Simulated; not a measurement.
BeF2 in the fluorite structure was relaxed with 5 functionals, cell and atoms free, the symmetry of the start kept (meshes: PBE 12×12×12, r2SCAN 8×8×8, PBEsol 8×8×8, LDA 8×8×8, HSE06 6×6×6). These are computed values for a spin-unpolarised cell that may be hypothetical; none is a measurement.

The PBEsol result:
Space group Fm-3m (No. 225). a = 4.521 Å, b = 4.521 Å, c = 4.521 Å, α = 90.00°, β = 90.00°, γ = 90.00°

| atom | site | symmetry | x | y | z |
| --- | --- | --- | --- | --- | --- |
| Be | 4a | m-3m | 0.0000 | 0.0000 | 0.0000 |
| F | 8c | -43m | 0.2500 | 0.7500 | 0.7500 |

The symmetry is Fm-3m (No. 225, cubic); a = 4.521 Å in the conventional setting, 7.70 Å³ an atom. Be is surrounded by 8 F at 1.96 Å; F is surrounded by 4 Be at 1.96 Å.

**Question.** How does the cell change with HSE06?

**Answer.** a = 4.516 Å; the volume differs by -0.4 % from PBEsol's. Be has 8 F at 1.96 Å; F has 4 Be at 1.96 Å.

**Question.** How does the cell change with PBE?

**Answer.** a = 4.570 Å; the volume differs by +3.3 % from PBEsol's. Be has 8 F at 1.98 Å; F has 4 Be at 1.98 Å.

**Question.** Held at the r2SCAN cell, what mean stress do LDA and PBE find, and does its sign point to their own minimum?

**Answer.** Yes. LDA -6.30 GPa, and its relaxed volume is -3.8 % from r2SCAN's; PBE +4.99 GPa, and its relaxed volume is +3.2 % from r2SCAN's. Compression counts positive, so a positive stress asks for a larger cell.

Wall-clock times with 3 atoms in the input: LDA single point, 0.77 s; PBE band structure, 0.96 s; PBEsol relaxation, 2.7 s; LDA relaxation, 2.8 s; r2SCAN relaxation, 5.3 s; PBE relaxation, 11 s; HSE06 relaxation, 21 s. They ran on 2 threads of Arm Neoverse V1. Each time covers all that its run computed. The hosts were shared, so the times are rough. The program was a development build.
